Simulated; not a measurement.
## Electric field gradients in InP3 under strain

The cell is an entry of the Crystallography Open Database (COD), relaxed with PBE at fixed cell and then changed (z stretched by 1 %, ions relaxed).

```
In P
1.0
     3.72450    2.15034    3.32795
    -3.72450    2.15034    3.32795
     0.00000   -4.30068    3.32795
In P
2 6
Direct
  0.27303 0.27303 0.27303
  0.72697 0.72697 0.72697
  0.79603 0.24250 0.79603
  0.79603 0.79603 0.24250
  0.24250 0.79603 0.79603
  0.20397 0.75750 0.20397
  0.75750 0.20397 0.20397
  0.20397 0.20397 0.75750
```

Atoms are numbered from 1 in the order listed; like atoms form one site, named after its first atom.

The numbers come from a DFT calculation (PBE, plane waves and PAW, scalar-relativistic, 420 eV cutoff, Γ-centred 9×9×9 k-points, Fermi–Dirac smearing 0.05 eV).

Conventions: |V_zz| ≥ |V_yy| ≥ |V_xx|, η = (V_xx − V_yy)/V_zz, C_Q = eQV_zz/h. Directions are in the Cartesian axes of the cell vectors above, for the atom listed; none is given where the gradient is under 0.02 or η is above 0.95.

Task: What field gradients does the calculation give at each kind of site?

Result: 

```tsv
site	first atom	first shell	V_zz (10²¹ V/m²)	η	direction of V_zz (x, y, z)
In	1	6 P at 2.64–2.90 Å	5.62	0.00	0.00 0.00 1.00
P	3	2 P at 2.21 Å, 1 In at 2.64 Å; also 1 In at 2.90 Å	-4.69	0.91	-0.62 0.36 0.70
```

An axis of threefold or higher order runs through In, so V_zz lies along it and η is zero. The structure holds P–P bonds (2.21 Å).

The run finds no gap above 0.1 eV (a metal, or nearly one), so the gradients can move by 10 % or more with the k-mesh. Without spin–orbit coupling (the program notes it for In) the gradients can shift by some per cent, and by up to a factor of two, as the program warns.

The run behind this (8 atoms in its input) took 50 s (wall time) on one thread of Intel Xeon Platinum 8488C (Sapphire Rapids), with a peak memory of 0.77 GiB. Command: `dft run input.yaml --threads 1 --pin off --max-ram 3072MiB --backend cpu --events-out ev --progress --plain --runs-dir out`. The host was shared, so the time is rough. The program was a development build.
